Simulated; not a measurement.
**What a change of settings does to a run on RuN**

The structure comes from a relaxation in the same program, started in the zincblende type. Whether it is a known phase or the ground state wasn't checked. The listed cell was then made from it by scaling, straining or moving an atom.

First run: DFT, PBE, PAW with the program's default frozen-core files, scalar-relativistic.

Command: `dft run input.yaml --threads 1 --pin off --max-ram 2048MiB --backend cpu --events-out ev --progress --plain --runs-dir out` The run took 5 s on 1 thread of Arm Neoverse V1 (shared host), peak memory 0.35 GiB.

```yaml
crystal:
  lattice:
    - [0.0, 2.2886342101, 2.2886342101]
    - [2.2886342101, 0.0, 2.2886342101]
    - [2.2886342101, 2.2886342101, 0.0]
  atoms:
    - { symbol: Ru, position: [0.0, 0.0, 0.0] }
    - { symbol: "N", position: [0.25, 0.25, 0.25] }
kpoints:
  mp_grid: { grid: [14, 14, 14] }
scf:
  occupations: { method: fermi_dirac, width: 0.08 }
hamiltonian:
  xc: pbe
  pseudopotentials: { kind: paw }
output:
  forces: true
  stress: true
  eigenvalues: true
  efg: { contact_densities: true }
```

Result: converged; pressure -4.95 GPa; 6 SCF iterations.

Spin polarisation is left out, and whether a magnetic state lies lower isn't shown here.

The input is then changed:

```diff
@@ -11,7 +11,9 @@
 scf:
   occupations: { method: fermi_dirac, width: 0.08 }
+  eigensolver: { kind: davidson }
 hamiltonian:
   xc: pbe
   pseudopotentials: { kind: paw }
+  hubbard: { sites: [{ species: Ru, l: d, u_eff: 6.0 }], double_counting: fll }
 output:
   forces: true
@@ -19,3 +21,5 @@
   eigenvalues: true
   efg: { contact_densities: true }
+basis:
+  precision: f64
```

Q: Predict the outcome of the changed run.

A: It converged; pressure -1.92 GPa; 9 SCF iterations.
